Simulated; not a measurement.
Hf started on a Sn site in rutile SnO2, 72 atoms, charge 0

Computed with DFT, PBEsol, PAW, plane waves.

Command:

```sh
dft run in.yaml --threads 7 --pin off --max-ram 13300MiB --runs-dir r --events-out ev --progress --plain
```

The input less its lattice and atoms:

```yaml
crystal:
  symmetry: { detect: false }
kpoints:
  mp_grid: { grid: [1, 1, 1], shift: [0.25, 0.25, 0.25] }
hamiltonian:
  xc: pbesol
scf:
  occupations: { method: fermi_dirac, width: 0.01 }
relax:
  f_tol: 0.03
  max_steps: 80
  escape_saddle: false
  adjacent_minimum: "off"
output:
  forces: true
  eigenvalues: true
  populations: true
```

Start:

```
Sn Hf O
1.0
     9.53809    0.00000    0.00000
     0.00000    9.53809    0.00000
     0.00000    0.00000    9.63630
Sn Hf O
23 1 48
Direct
  0.99935 0.00086 0.99983
  0.99931 0.99732 0.33677
  0.99788 0.99703 0.66792
  0.99880 0.50204 0.99658
  0.00016 0.50085 0.33463
  0.00097 0.49938 0.66638
  0.50000 0.99987 0.00234
  0.50373 0.00166 0.33206
  0.49931 0.99829 0.66559
  0.49886 0.49935 0.00070
  0.49710 0.50142 0.66594
  0.25148 0.25150 0.16289
  0.24720 0.24801 0.49856
  0.24935 0.25214 0.83447
  0.24960 0.75201 0.16428
  0.24667 0.74761 0.49679
  0.25242 0.75317 0.82922
  0.74830 0.24610 0.16562
  0.74848 0.24577 0.49848
  0.74801 0.24950 0.83343
  0.75015 0.75153 0.16918
  0.75050 0.74957 0.50193
  0.74858 0.74760 0.83373
  0.49906 0.49734 0.33562
  0.15506 0.15244 0.99851
  0.15164 0.15461 0.33648
  0.15341 0.15308 0.66742
  0.15446 0.65215 0.00146
  0.15287 0.65138 0.33447
  0.15291 0.64794 0.66930
  0.65192 0.15661 0.00057
  0.65232 0.15213 0.33355
  0.65409 0.15826 0.66583
  0.65661 0.65429 0.00038
  0.65356 0.65283 0.33434
  0.65283 0.65430 0.66555
  0.34640 0.34893 0.00141
  0.34886 0.34834 0.33286
  0.35008 0.34472 0.66975
  0.34446 0.84501 0.00254
  0.34730 0.84986 0.33040
  0.34680 0.84484 0.66841
  0.84797 0.34439 0.99866
  0.84822 0.34546 0.33493
  0.84725 0.35084 0.66711
  0.84765 0.84898 0.99794
  0.84583 0.84500 0.33382
  0.84711 0.84617 0.66648
  0.09528 0.40337 0.16712
  0.09835 0.40355 0.50217
  0.09528 0.39966 0.83466
  0.09743 0.90047 0.16503
  0.10076 0.90222 0.49917
  0.09551 0.89887 0.83169
  0.59716 0.40314 0.16701
  0.59680 0.40313 0.50042
  0.59671 0.40056 0.83080
  0.59995 0.90059 0.16260
  0.60047 0.90219 0.49967
  0.59608 0.89935 0.83481
  0.40470 0.09926 0.17199
  0.40429 0.09737 0.49941
  0.40506 0.09357 0.83687
  0.40074 0.60103 0.17048
  0.40340 0.59419 0.50342
  0.40527 0.59826 0.83598
  0.90002 0.09705 0.16860
  0.90414 0.09809 0.50182
  0.90570 0.09581 0.83130
  0.90207 0.59564 0.16702
  0.90083 0.59389 0.49807
  0.90493 0.59887 0.83226
```

Steps:

```
 step  energy less the first (eV)  largest force component (eV/Å)
start                       0.000                           1.410
    1                      -0.610                           0.665
    2                      -0.736                           0.051
    3                      -0.737                           0.025
```

End:

```
Sn Hf O
1.0
     9.53809    0.00000    0.00000
     0.00000    9.53809    0.00000
     0.00000    0.00000    9.63630
Sn Hf O
23 1 48
Direct
  0.00014 0.99963 0.00014
  0.00024 0.99954 0.33358
  0.99999 0.99971 0.66698
  0.00010 0.49965 0.00021
  0.00003 0.49959 0.33359
  0.00013 0.49953 0.66704
  0.50013 0.99965 0.00021
  0.49995 0.99966 0.33356
  0.50012 0.99956 0.66703
  0.50010 0.49961 0.99972
  0.49996 0.49970 0.66746
  0.24921 0.24873 0.16708
  0.24924 0.24871 0.50006
  0.25058 0.25005 0.83359
  0.24998 0.74979 0.16640
  0.24978 0.74967 0.50083
  0.24984 0.74997 0.83359
  0.75035 0.24937 0.16638
  0.75019 0.24936 0.50077
  0.75036 0.24945 0.83359
  0.75094 0.75054 0.16703
  0.75093 0.75051 0.50002
  0.74964 0.74913 0.83352
  0.50024 0.49942 0.33353
  0.15343 0.15265 0.99991
  0.15242 0.15171 0.33355
  0.15328 0.15282 0.66728
  0.15260 0.65306 0.99999
  0.15355 0.65247 0.33357
  0.15245 0.65310 0.66727
  0.65342 0.15226 0.99993
  0.65297 0.15312 0.33349
  0.65385 0.15186 0.66729
  0.65303 0.65266 0.00092
  0.65423 0.65366 0.33359
  0.65293 0.65273 0.66611
  0.34708 0.34668 0.00100
  0.34605 0.34547 0.33355
  0.34701 0.34665 0.66625
  0.34633 0.84740 0.99994
  0.34690 0.84635 0.33372
  0.34660 0.84716 0.66714
  0.84788 0.34595 0.99995
  0.84653 0.34670 0.33360
  0.84767 0.34611 0.66715
  0.84682 0.84648 0.99989
  0.84779 0.84753 0.33355
  0.84681 0.84651 0.66719
  0.09702 0.40275 0.16699
  0.09707 0.40278 0.50013
  0.09759 0.40317 0.83360
  0.09675 0.90257 0.16661
  0.09689 0.90275 0.50059
  0.09661 0.90273 0.83351
  0.59763 0.40241 0.16641
  0.59734 0.40219 0.50077
  0.59721 0.40283 0.83354
  0.59674 0.90260 0.16697
  0.59685 0.90276 0.50009
  0.59640 0.90204 0.83364
  0.40329 0.09665 0.16695
  0.40347 0.09676 0.50023
  0.40376 0.09708 0.83353
  0.40293 0.59712 0.16651
  0.40270 0.59689 0.50057
  0.40300 0.59668 0.83363
  0.90325 0.09638 0.16658
  0.90338 0.09661 0.50048
  0.90337 0.09638 0.83363
  0.90311 0.59644 0.16697
  0.90317 0.59644 0.50019
  0.90247 0.59594 0.83356
```

Self-consistency was reached.

Time: 48 s of wall time on 7 threads of a Neoverse-V2 processor, on a host shared with other runs; peak host memory 2.2 GiB.

**Question.** How much energy did the relaxation gain, and which atom moved most?

**Answer.** 0.74 eV in 3 steps, from a start with small random displacements; atom 33 (O) moved 0.06 Å, the median atom 0.03 Å (drift of the whole cell removed).

The one k point has no symmetry partners, which can distort the end along one axis.
